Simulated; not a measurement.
## Structure optimisation: vanadium, A15

Level of theory: DFT, revPBE, plane waves (420 eV) with PAW, scalar-relativistic. The PAW files were generated under PBE, with cores re-solved for the functional.

k-point mesh 5×5×5, Fermi-Dirac smearing 0.1 eV, no spin polarisation. Cell and atoms relax.

Starting structure:

```xyz
8
Lattice="4.8003 0.0000 0.0000 0.0000 4.8003 0.0000 0.0000 0.0000 4.8003" Properties=species:S:1:pos:R:3 pbc="T T T"
V     0.0000    0.0000    0.0000
V     2.4002    2.4002    2.4002
V     1.2001    0.0000    2.4002
V     3.6002    0.0000    2.4002
V     2.4002    1.2001    0.0000
V     2.4002    3.6002    0.0000
V     0.0000    2.4002    1.2001
V     0.0000    2.4002    3.6002
```

Question: What cell does the relaxation end in?

Answer: Pm-3n with a = 4.814 Å; 13.95 Å³ per atom against 13.83 at the start (0.9 %).

Question: How much energy does the relaxation gain?

Answer: 0.6 meV per atom.

Path of the relaxation (the plane waves are chosen anew near the end, which can shift the energy a little):

```csv
step,E − E(final) (meV/atom),V (Å³/atom),P (GPa),max force (eV/Å)
0,0.59,13.827,1.55,0.000
1,0.13,13.973,-0.31,0.000
2,0.09,13.949,0.00,0.000
3,0.00,13.949,-0.01,0.000
```

The revPBE relaxation behind this (8 atoms in its input) took 6.2 s on 4 threads of Arm Neoverse V1, with a peak memory of 0.5 GiB. Command: `dft run input.yaml --threads 4 --pin off --max-ram 8192MiB --backend cpu --events-out ev --progress --plain --runs-dir out`. The host was shared, so the time is rough. The program was a development build.
